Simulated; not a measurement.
**Structures of Ag2Pb: which is lowest?**

Plane-wave DFT with scalar-relativistic PAW potentials, cutoff 420 eV, Γ-centred meshes chosen by cell and gap, Gaussian smearing with energies taken to zero width. Every cell was relaxed (cell and atoms) in a run of its own, within the symmetry of its start. Functional: PBE.

Relaxed structures (starts from databases or built by putting these elements on another compound's sites):
A. P4/nmm, 6 atoms in the computed cell, a = 4.268 Å, c = 7.484 Å; sites (symmetry × multiplicity) Ag -4m2 × 2 + 4mm × 2, Pb 4mm × 2; start: built
B. P4/mmm, 3 atoms in the computed cell, a = 3.978 Å, c = 4.736 Å; sites (symmetry × multiplicity) Ag mmm. × 2, Pb 4/mmm × 1; start: built

Question: Rank them by energy. Could pressure change the order?

Answer:
```csv
structure,group,E − E(lowest) (meV/atom),V (Å³/atom),gap on mesh (eV)
A,P4/nmm,0.0,22.72,0.00
B,P4/mmm,143,24.98,0.00
```

A is lowest, 143 meV/atom under B. The lowest is also the densest of these, so pressure wouldn't bring one of the others in at first order. Other structures may lie lower than all of these, and vibrations aren't counted.

Spin-orbit coupling is left out, which matters for the bands of heavy elements. For Tl, Pb and Bi spin-orbit coupling shifts energies too.

Run times: of two timed runs behind this (PBE cell relaxation; inputs of 3 to 6 atoms), the shorter took 86 s of wall time and the longer 3 min, on one thread of Intel Xeon 6975P-C (Granite Rapids). Launch command: `dft run input.yaml --threads 1 --pin off --max-ram 2560MiB --backend cpu --events-out ev --progress --plain --runs-dir out`. The hosts were shared with other jobs. The program was a development build.
